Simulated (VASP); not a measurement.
# TiTe (Fm-3m) in VASP: notebook, part 2 of 2

VASP 6.6.1. Earlier steps stand in the parts before.

## 4. Band structure, LDA

Input file INCAR:

```
ALGO = Normal ; EDIFF = 1E-6
ENCUT = 520 ; GGA = CA
ISIF = 2 ; ISMEAR = -1
LASPH = True ; LCHARG = False
LMAXMIX = 4 ; LREAL = False
LWAVE = False ; NELM = 100
PREC = Accurate ; SIGMA = 0.05
```

Input file KPOINTS:

```
k-points
0
Gamma
  8 8 8
```

Input file POSCAR:

```
TiTe
1.0
    0.0000000000      3.0500668100      3.0500668100
    3.0500668100      0.0000000000      3.0500668100
    3.0500668100      3.0500668100      0.0000000000
Ti Te
1 1
Direct
    0.5000000000      0.5000000000      0.5000000000
    0.0000000000      0.0000000000      0.0000000000
```

Input file KPOINTS_OPT:

```
path GXWKGLUWLK,UX
15
line-mode
reciprocal
 0.0000000000  0.0000000000  0.0000000000  G
 0.5000000000  0.0000000000  0.5000000000  X

 0.5000000000  0.0000000000  0.5000000000  X
 0.5000000000  0.2500000000  0.7500000000  W

 0.5000000000  0.2500000000  0.7500000000  W
 0.3750000000  0.3750000000  0.7500000000  K

 0.3750000000  0.3750000000  0.7500000000  K
 0.0000000000  0.0000000000  0.0000000000  G

 0.0000000000  0.0000000000  0.0000000000  G
 0.5000000000  0.5000000000  0.5000000000  L

 0.5000000000  0.5000000000  0.5000000000  L
 0.6250000000  0.2500000000  0.6250000000  U

 0.6250000000  0.2500000000  0.6250000000  U
 0.5000000000  0.2500000000  0.7500000000  W

 0.5000000000  0.2500000000  0.7500000000  W
 0.5000000000  0.5000000000  0.5000000000  L

 0.5000000000  0.5000000000  0.5000000000  L
 0.3750000000  0.3750000000  0.7500000000  K

 0.6250000000  0.2500000000  0.6250000000  U
 0.5000000000  0.0000000000  0.5000000000  X
```

Potentials or basis: VASP PAW LDA potentials, release 64 (Ti_sv, Te).

On the command line:

```bash
$ cat potpaw_LDA.64/Ti_sv/POTCAR potpaw_LDA.64/Te/POTCAR > POTCAR
$ mpirun -np 1 vasp_std > vasp.out
```

OUTCAR:

```text
EDIFF = 1E-6
   ENCUT = 520
   GGA = CA
   ISIF = 2
   ISMEAR = -1
   LASPH = True
   LREAL = False
   NELM = 100
   PREC = Accurate

 ion  position               nearest neighbor table
   1  0.500  0.500  0.500-   2 3.05   2 3.05   2 3.05   2 3.05   2 3.05   2 3.05
   2  0.000  0.000  0.000-   1 3.05   1 3.05   1 3.05   1 3.05   1 3.05   1 3.05

  LATTYP: Found a face centered cubic cell.
 ALAT       =     6.1001336200

  Lattice vectors:

 A1 = (   0.0000000000,   3.0500668100,   3.0500668100)
 A2 = (   3.0500668100,   0.0000000000,   3.0500668100)
 A3 = (   3.0500668100,   3.0500668100,   0.0000000000)

Analysis of symmetry for initial positions (statically):
=====================================================================
 Subroutine PRICEL returns:
 Original cell was already a primitive cell.

 Routine SETGRP: Setting up the symmetry group for a
 face centered cubic supercell.

 Subroutine GETGRP returns: Found 48 space group operations
 (whereof 48 operations were pure point group operations)
 out of a pool of 48 trial point group operations.

The static configuration has the point symmetry O_h .

Analysis of symmetry for dynamics (positions and initial velocities):
=====================================================================
 Subroutine PRICEL returns:
 Original cell was already a primitive cell.

 Routine SETGRP: Setting up the symmetry group for a
 face centered cubic supercell.

 Subroutine GETGRP returns: Found 48 space group operations
 (whereof 48 operations were pure point group operations)
 out of a pool of 48 trial point group operations.

The dynamic configuration has the point symmetry O_h .

 Subroutine INISYM returns: Found 48 space group operations
 (whereof 48 operations are pure point group operations),
 and found     1 'primitive' translations

----------------------------------------------------------------------------------------

                                     Primitive cell

[... 114 lines left out ...]
   LORBIT       =      0    0 simple, 1 ext, 2 COOP (PROOUT), +10 PAW based schemes
   GGA     = CA    functional components
   LHFCALC =     F    Hartree Fock is set to
   AEXX    =    0.0000 exact exchange contribution
   IVDW    =     0    specifies the selected vdW correction
   LEPSILON=     F    determine dielectric tensor
   LRPA    =     F    only Hartree local field effects (RPA)
 non-spin polarized calculation
  energy-cutoff  :      520.00
  volume of cell :       56.75
 maximum number of plane-waves:      1543
   NGX = 17   NGY = 17   NGZ = 17

 number of electron      17.9999995 magnetization

 Free energy of the ion-electron system (eV)
  ---------------------------------------------------
  ext. energy  EPLUGINS =         0.00000000
  ---------------------------------------------------
  free energy    TOTEN  =       -12.30688110 eV

  energy without entropy =      -12.26540597  energy(sigma->0) =      -12.28614353

 E-fermi :   6.4797     XC(G=0):  -9.7828

 val. band max:        6.4589245550   @ k =  -0.2500   0.1250   0.0000
 cond. band min:       6.4801732951   @ k =   0.5000   0.5000   0.0000
 fundamental gap:      0.0212487401
 Fermi energy:         6.4797400681

 k-point     1 :       0.0000    0.0000    0.0000
  band No.  band energies     occupation
      1     -50.7549      2.00000
      2     -27.3976      2.00000
      3     -27.3976      2.00000
      4     -27.3976      2.00000
      5      -6.0831      2.00000
      6       5.0233      2.00000
      7       5.0233      2.00000
      8       5.0233      2.00000
      9       6.0173      1.99981
     10       6.0173      1.99981
     11       6.0173      1.99981
     12       6.1407      1.99773
     13       6.1407      1.99773
[... 354 lines left out ...]
  band No.  band energies     occupation
      1     -50.7543      2.00000
      2     -27.4067      2.00000
      3     -27.4013      2.00000
      4     -27.3994      2.00000
      5      -5.0986      2.00000
      6       1.2958      2.00000
      7       2.7693      2.00000
      8       3.2659      2.00000
      9       6.5952      0.18068
     10       6.6134      0.12920
     11       6.8678      0.00085
     12       7.5699      0.00000
     13       7.7282      0.00000

 [... further k-points ...]
[... 5 lines left out ...]
  --------------------------------------------------------------------------------------
  -------------------------------------------------------------------------------------
  Total       -5.1461991     -5.1461991     -5.1461991      0.0000000     -0.0000000      0.0000000
  in kB     -145.2911340   -145.2911340   -145.2911340      0.0000000     -0.0000000      0.0000000
  external PRESSURE =    -145.2911340 kB  Pullay stress =       0.0000000 kB

 VOLUME and BASIS-vectors are now :
 -----------------------------------------------------------------------------
  energy-cutoff  :      520.00
  volume of cell :       56.75
      direct lattice vectors                 reciprocal lattice vectors
     0.000000000  3.050066810  3.050066810    -0.163930835  0.163930835  0.163930835
     3.050066810  0.000000000  3.050066810     0.163930835 -0.163930835  0.163930835
     3.050066810  3.050066810  0.000000000     0.163930835  0.163930835 -0.163930835

 POSITION                                       TOTAL-FORCE (eV/Angst)
 -----------------------------------------------------------------------------------
      3.05007      3.05007      3.05007        -0.000000     -0.000000     -0.000000
      0.00000      0.00000      0.00000         0.000000      0.000000      0.000000
 -----------------------------------------------------------------------------------
    total drift:                                0.000000     -0.000000      0.000000

  FREE ENERGIE OF THE ION-ELECTRON SYSTEM (eV)
  ---------------------------------------------------
  free  energy   TOTEN  =       -12.3068810954 eV

  energy  without entropy=      -12.2654059652  energy(sigma->0) =      -12.28614353
```

stdout:

```text
POSCAR found type information on POSCAR TiTe
 POSCAR found :  2 types and       2 ions
 scaLAPACK will be used
 LDA part: xc-table for (Slater(with rela. corr.)+CA(PZ))
 , standard interpolation
 POSCAR, INCAR and KPOINTS ok, starting setup
 FFT: planning ... GRIDC
 FFT: planning ... GRID_SOFT
 FFT: planning ... GRID
[... 18 lines left out ...]
|     since the presence of unoccupied bands improves wavefunction            |
|     prediction and helps to suppress 'band-crossings'.                      |
|                                                                             |
 -----------------------------------------------------------------------------

 Start KPOINTS_OPT (optional k-point list driver)
k-point batch [1-29\150]
k-point batch [30-58\150]
k-point batch [59-87\150]
k-point batch [88-116\150]
k-point batch [117-145\150]
k-point batch [146-150\150]
```

It took 22 s on 1 thread of Intel Xeon 6975P-C (Granite Rapids), shared host; peak memory 0.18 GiB.

Results:

* Free energy: -12.3069 eV
* Pressure: -14.5 GPa

Levels at the corners of the path, in eV from the Fermi level:
| point | band 7 | band 8 | band 9 | band 10 | band 11 | band 12 |
| --- | --- | --- | --- | --- | --- | --- |
| Γ | -1.46 | -1.46 | -0.46 | -0.46 | -0.46 | -0.34 |
| X | -2.89 | -2.89 | -1.29 | 0.00 | 0.49 | 0.50 |
| X | -2.89 | -2.89 | -1.29 | 0.00 | 0.49 | 0.50 |
| W | -4.21 | -3.85 | 0.12 | 0.12 | 0.22 | 0.50 |
| W | -4.21 | -3.85 | 0.12 | 0.12 | 0.22 | 0.50 |
| K | -4.31 | -3.08 | -0.49 | 0.38 | 0.52 | 0.53 |
| K | -4.31 | -3.08 | -0.49 | 0.38 | 0.52 | 0.53 |
| Γ | -1.46 | -1.46 | -0.46 | -0.46 | -0.46 | -0.34 |
| Γ | -1.46 | -1.46 | -0.46 | -0.46 | -0.46 | -0.34 |
| L | -3.14 | -3.14 | 0.26 | 0.26 | 0.41 | 2.10 |
| L | -3.14 | -3.14 | 0.26 | 0.26 | 0.41 | 2.10 |
| U | -4.31 | -3.08 | -0.49 | 0.38 | 0.52 | 0.53 |
| U | -4.31 | -3.08 | -0.49 | 0.38 | 0.52 | 0.53 |
| W | -4.21 | -3.85 | 0.12 | 0.12 | 0.22 | 0.50 |
| W | -4.21 | -3.85 | 0.12 | 0.12 | 0.22 | 0.50 |
| L | -3.14 | -3.14 | 0.26 | 0.26 | 0.41 | 2.10 |
| L | -3.14 | -3.14 | 0.26 | 0.26 | 0.41 | 2.10 |
| K | -4.31 | -3.08 | -0.49 | 0.38 | 0.52 | 0.53 |
| U | -4.31 | -3.08 | -0.49 | 0.38 | 0.52 | 0.53 |
| X | -2.89 | -2.89 | -1.29 | 0.00 | 0.49 | 0.50 |

Caveat: the bands computed are all filled at some k points, so no gap is given; spin-orbit coupling is left out, which moves the levels of the heavy elements.

## 5. Summary

| level | potentials or basis | spin | k mesh | further INCAR settings | pressure (GPa) |
| --- | --- | --- | --- | --- | --- |
| PBE | VASP PAW PBE potentials, release 64 (Ti_sv, Te) | off | 8 × 8 × 8 | ALGO = Fast; EDIFF = 1e-06 | - |
| PBE | VASP PAW PBE potentials, release 64 (Ti_sv, Te) | SOC, no magnetisation | 6 × 6 × 6 | ALGO = Normal; EDIFF = 1e-07 | -10.6 |
| LDA | VASP PAW LDA potentials, release 64 (Ti_sv, Te) | off | 8 × 8 × 8 | ALGO = Normal; EDIFF = 1e-06 | -14.5 |

Alike in all rows: task band structure; cell as given; cutoff (eV) 520; smearing fermi-dirac 0.05 eV.

Caveats: the bands computed are all filled at some k points, so no gap is given (some runs); spin-orbit coupling is left out, which moves the levels of the heavy elements (some runs).

Total energies depend on the potentials used, so only differences within one code and one set of settings carry meaning.
